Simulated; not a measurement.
## Property card for Ti$_{5}$N$_{2}$O$_{3}$

These are results of DFT PBE, scalar-relativistic, plane waves, PAW, not measurements.

Cutoff 420 eV; k points 10×10×8 on the computed 10-atom cell (Γ-centred); Gaussian smearing, width 0.10 eV; no spin polarisation.

The structure is relaxed at this level of theory with its symmetry kept, and needn't be the ground state of this composition.

```
Ti N O
1.0
     4.71618   -2.06026   -0.00073
     4.71618    2.06026   -0.00073
    -1.96378    0.00000    5.64147
Ti N O
5 2 3
Direct
  0.65394 0.65394 0.81061
  0.34606 0.34606 0.18939
  0.67292 0.67292 0.34462
  0.32708 0.32708 0.65538
  0.00000 0.00000 0.00000
  0.82868 0.82868 0.67491
  0.17132 0.17132 0.32509
  0.50000 0.50000 0.50000
  0.82682 0.82682 0.15294
  0.17318 0.17318 0.84706
```

**Question.** Formation energy from the elements' standard states (uncorrected)?

**Answer.** -2.128 eV/atom.

**Question.** Kohn–Sham band gap?

**Answer.** none (metal).

**Question.** Density of states at the Fermi level?

**Answer.** 4.6 states/eV per cell.

**Question.** Orbital (Löwdin) character within 0.5 eV of the Fermi level?

**Answer.** Ti 3d 89 %.

**Question.** Bader charge by site (e)?

**Answer.** Ti (2 in the cell) 1.52, Ti (2 in the cell) 1.55, Ti (1 in the cell) 1.18, N (2 in the cell) -1.67, O (1 in the cell) -1.28, O (2 in the cell) -1.36.

A magnetic start lost its moments in a first run, so spin was left out; other magnetic orders weren't tried.

The cell was found from a structure generator's guess, not taken from experiment. Löwdin shares on free-atom orbitals overweight diffuse shells.

Wall-clock times with 10 atoms in the input, where recorded: PBE single point (2 runs), 8.8 to 52 s each; PBE cell relaxation, 89 s. They ran on 4 threads of Intel Xeon 6975P-C (Granite Rapids). Launch command: `dft run input.yaml --threads 4 --pin off --max-ram 8192MiB --backend cpu --events-out ev --progress --plain --runs-dir out`. This isn't a like-for-like benchmark. The hosts were shared, and the program was a development build.
